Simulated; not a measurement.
Computed with DFT PBE, scalar-relativistic, plane waves, PAW. Each cell gets a short relaxation within its symmetry: 420 eV, a coarse mesh through Γ, smearing of 0.2 eV, at most 16 steps to 0.08 eV/Å and 0.8 GPa. No spin polarisation. Energies are free energies per atom, good to about 0.1 eV/atom between metallic cells, end volumes are rough, and groups of ends are read at 0.1 Å.

Two trial cells of Hf5Ge3, not yet relaxed:

A.

```
Hf Ge
1.0
     5.47309    0.00000    0.00000
     0.00000    5.47309    0.00000
     0.00000    0.00000    5.47309
Hf Ge
5 3
Direct
  0.00000 0.50000 0.50000
  0.50000 0.00000 0.50000
  0.50000 0.50000 0.00000
  0.00000 0.00000 0.00000
  0.50000 0.50000 0.50000
  0.50000 0.00000 0.00000
  0.00000 0.50000 0.00000
  0.00000 0.00000 0.50000
```

B.

```
Hf Ge
1.0
     7.89000    0.00000    0.00000
    -3.94500    6.83294    0.00000
     0.00000    0.00000    5.55000
Hf Ge
10 6
Direct
  0.76000 0.76000 0.25000
  0.00000 0.24000 0.25000
  0.24000 0.00000 0.25000
  0.33333 0.66667 0.00000
  0.33333 0.66667 0.50000
  0.24000 0.24000 0.75000
  0.00000 0.76000 0.75000
  0.76000 0.00000 0.75000
  0.66667 0.33333 0.50000
  0.66667 0.33333 0.00000
  0.60000 0.00000 0.25000
  0.40000 0.40000 0.25000
  0.00000 0.60000 0.25000
  0.40000 0.00000 0.75000
  0.00000 0.40000 0.75000
  0.60000 0.60000 0.75000
```

Question: Does the order of the two change on relaxation?

Answer: As given, B is lower by 0.69 eV/atom. Relaxed, B is lower by 0.69 eV/atom, so the order holds. A goes from Pm-3m at 20.5 Å³/atom to Pm-3m at 21.8 Å³/atom and gains 0.02 eV/atom. B goes from P6_3/mcm at 18.7 Å³/atom to P6_3/mcm at 19.3 Å³/atom and gains 0.02 eV/atom. The closest pair in A goes from Hf–Ge and Hf–Hf at 2.74 Å to Hf–Ge and Hf–Hf at 2.79 Å. The closest pair in B goes from Hf–Ge at 2.75 Å to Hf–Ge at 2.73 Å. At the end: counting Ge atoms around Hf (those within 1.25 times the shortest such distance or 1.15 times the sum of covalent radii, 1.27 where that leaves under three; the shortest distance is added where it exceeds 1.18 times the sum of covalent radii; a slash parts the counts of unlike sites), A has Hf 4/6/12 from 3.9 Å and B has Hf 5/6.

These runs have no spin–orbit coupling, which can matter for Hf.

Of two of the runs behind this (PBE cell relaxation; inputs of 8 to 16 atoms), the shorter needed 10 s of wall time and the longer 68 s, on one thread of AMD EPYC 9R45 (Zen 5). Launch command: `dft run input.yaml --threads 1 --pin off --max-ram 2560MiB --backend cpu --events-out ev --progress --plain --runs-dir out`. The hosts were shared, and the program was a development build.
